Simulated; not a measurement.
## I started on a P site in zincblende BP, 64 atoms, charge 0

All numbers come from an electronic-structure code (PAW, plane waves, no spin–orbit coupling) at the single k point (¼, ¼, ¼) without its symmetry partners. The atoms were relaxed with PBEsol in a fixed cell; other functionals are single points on those atoms unless said otherwise. The valence top and gap of the host come from its small cell on a dense mesh, with the band extrema sought between the mesh points, lined up by the mean potential, PBEsol gap 1.11 eV, r²SCAN gap 1.39 eV.

Relaxed structure:

```cif
data_structure
_symmetry_space_group_name_H-M 'P 1'
_symmetry_Int_Tables_number 1
_cell_length_a 9.0404
_cell_length_b 9.0404
_cell_length_c 9.0404
_cell_angle_alpha 90.000
_cell_angle_beta 90.000
_cell_angle_gamma 90.000
_cell_volume 738.86
loop_
_atom_site_label
_atom_site_type_symbol
_atom_site_fract_x
_atom_site_fract_y
_atom_site_fract_z
_atom_site_occupancy
B1 B 0.99881 0.99913 0.99833 1
B2 B 0.00204 0.00241 0.49815 1
B3 B 0.00202 0.49898 0.00160 1
B4 B 0.99926 0.49956 0.49876 1
B5 B 0.49860 0.00243 0.00161 1
B6 B 0.49932 0.99944 0.49878 1
B7 B 0.49930 0.49956 0.99867 1
B8 B 0.48936 0.48970 0.48887 1
B9 B 0.24969 0.25007 0.99916 1
B10 B 0.24960 0.24994 0.49864 1
B11 B 0.24729 0.74986 0.00130 1
B12 B 0.24871 0.75000 0.49911 1
B13 B 0.74957 0.24771 0.00115 1
B14 B 0.74966 0.24904 0.49908 1
B15 B 0.74861 0.74894 0.99770 1
B16 B 0.77167 0.77169 0.47110 1
B17 B 0.24970 0.99994 0.24926 1
B18 B 0.24728 0.00214 0.74904 1
B19 B 0.24958 0.49947 0.24911 1
B20 B 0.24869 0.49992 0.74919 1
B21 B 0.74956 0.00203 0.24688 1
B22 B 0.74859 0.99847 0.74811 1
B23 B 0.74967 0.49990 0.24822 1
B24 B 0.77135 0.47228 0.77065 1
B25 B 0.99962 0.25005 0.24924 1
B26 B 0.00156 0.24775 0.74910 1
B27 B 0.00161 0.74990 0.24693 1
B28 B 0.99822 0.74899 0.74818 1
B29 B 0.49907 0.24996 0.24918 1
B30 B 0.49957 0.24907 0.74916 1
B31 B 0.49959 0.74998 0.24827 1
B32 B 0.47092 0.77231 0.77160 1
P1 P 0.12477 0.12512 0.12433 1
P2 P 0.12632 0.12689 0.62494 1
P3 P 0.12633 0.62579 0.12604 1
P4 P 0.12469 0.62516 0.62434 1
P5 P 0.62535 0.12684 0.12598 1
P6 P 0.62481 0.12503 0.62431 1
P7 P 0.62481 0.62511 0.12423 1
P8 P 0.37483 0.37519 0.12471 1
P9 P 0.37304 0.37340 0.62641 1
P10 P 0.37409 0.87558 0.12478 1
P11 P 0.36867 0.87994 0.62433 1
P12 P 0.87525 0.37444 0.12472 1
P13 P 0.87951 0.36913 0.62424 1
P14 P 0.87450 0.87489 0.12380 1
P15 P 0.87863 0.87896 0.62349 1
P16 P 0.37484 0.12546 0.37439 1
P17 P 0.37408 0.12558 0.87477 1
P18 P 0.37304 0.62723 0.37256 1
P19 P 0.36866 0.62510 0.87915 1
P20 P 0.87525 0.12554 0.37362 1
P21 P 0.87450 0.12456 0.87406 1
P22 P 0.87956 0.62504 0.36827 1
P23 P 0.87864 0.62432 0.87815 1
P24 P 0.12521 0.37515 0.37434 1
P25 P 0.12516 0.37447 0.87479 1
P26 P 0.12518 0.87560 0.37365 1
P27 P 0.12432 0.87489 0.87406 1
P28 P 0.62689 0.37340 0.37257 1
P29 P 0.62484 0.36912 0.87895 1
P30 P 0.62487 0.87979 0.36827 1
P31 P 0.62393 0.87898 0.87817 1
I1 I 0.63463 0.63507 0.63416 1
```

Chemical potentials μ are those of reference phases of the elements at zero temperature by the same functional (the usual solids, diamond for C, grey Sn, and the molecules H2, N2, O2, F2, Cl2, Br2 and S8).

```csv
functional,E(defect) − E(host) − Σ nμ + q·E_VBM (eV),monopole (eV),alignment (eV),formation energy at E_F = VBM (eV),moment (μB),"wall time, shared host"
PBEsol,6.29,0.00,0.00,6.29,0 (no spin),26 s on 7 threads of Neoverse-V2 (relaxation)
```

Q: Estimate the formation energy and moment that r²SCAN gives on these atoms.

A: 7.28 eV at E_F = VBM, moment 0 (no spin).

r²SCAN one-electron levels near the gap (the ten most localised at most), from the host's valence top:

```
level (eV)  spin  filling  atoms sharing it  element of the atom with most weight
      1.31  both     2.00              26.0                                spread
```

The charge may sit partly in a band of the host, at the cell's one k point and not at the band edge; then the formation energy is too high and the charge correction doesn't apply as it stands.

All elements are taken at their own reference at once; growth conditions shift these energies, within the limits that competing phases set.

One k point and a cell of this size can leave errors of several tenths of an eV in such numbers.
